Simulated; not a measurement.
Level of theory: DFT PBE, scalar-relativistic, plane waves, PAW. Settings: cutoff 420 eV, Γ-centred meshes spaced at most about 0.3 Å⁻¹, and about 0.25 Å⁻¹ or finer for metals (2π included), Gaussian smearing. Spin is collinear in cells that carry moments; the others ran without spin or lost their moments.

Temperature and zero-point effects are left out.

Question: Which of these relaxed structures of Al3VN4 is the lowest in energy?
A. (parallel moments up to 1.3 μB) Space group Cmmm (No. 65), orthorhombic, a = 5.824 Å, b = 8.275 Å, c = 2.878 Å. Al on a site of symmetry 2/m is surrounded by 6 N at 2.05–2.07 Å, 8 Al at 2.88–2.91 Å and 4 V at 2.91 Å; around Al on a site of symmetry mmm lie 6 N at 2.01–2.03 Å, 10 Al at 2.88–2.91 Å and 2 V at 2.91 Å; around V lie 6 N at 2.08–2.11 Å, 2 V at 2.88 Å and 10 Al at 2.91 Å; N on a site of symmetry m2m is surrounded by 5 Al at 2.03–2.05 Å and 1 V at 2.11 Å; 1 more site not described.
B. (parallel moments up to 0.7 μB) Space group P4/mmm (No. 123), tetragonal, a = 2.866 Å, c = 8.378 Å. Al on a site of symmetry 4mm has 6 N at 2.03–2.13 Å, 8 Al at 2.87–2.89 Å and 4 V at 2.94 Å; around Al on a site of symmetry 4/mmm lie 6 N at 2.03–2.04 Å; V has 4 N at 2.03 Å, 2 N at 2.15 Å, 4 V at 2.87 Å and 8 Al at 2.94 Å; around N on a site of symmetry 4/mmm lie 6 Al at 2.03–2.06 Å; 2 more sites not described.
C. (no moments) Space group P-6m2 (No. 187), hexagonal, a = 2.816 Å, c = 10.348 Å. Around Al on a site of symmetry 3m lie 6 N at 2.07 Å, 1 Al at 2.58 Å and 1 V at 2.59 Å; Al on a site of symmetry -6m2 has 6 N at 2.08 Å; around V lie 6 N at 2.09 Å and 2 Al at 2.59 Å; N on its first site is surrounded by 3 Al at 2.07 Å and 3 V at 2.09 Å; 1 more site not described.
D. (parallel moments up to 1.0 μB) Space group Pm-3m (No. 221), cubic, a = 4.105 Å. Around Al lie 6 N at 2.05 Å, 4 V at 2.90 Å and 8 Al at 2.90 Å; V has 6 N at 2.05 Å and 12 Al at 2.90 Å; N on a site of symmetry 4/mmm has 2 V at 2.05 Å and 4 Al at 2.05 Å; N on a site of symmetry m-3m has 6 Al at 2.05 Å.

Answer: B. The next of these, A, lies 22 meV/atom higher. Counting N atoms around Al and V (those within 1.25 times the shortest such distance or 1.15 times the sum of covalent radii): B has Al 6, V 6; A has Al 6, V 6; D has Al 6, V 6; C has Al 6, V 6. All come from invented guesses. Shaken at random and relaxed again, A came back.

The k mesh leaves some 4 meV/atom of noise in the energy of each metallic cell. Another magnetic order may lie lower. Cells without such a test can be saddle points. Some types were kept out of the candidates beforehand, so the set may lack a known form.
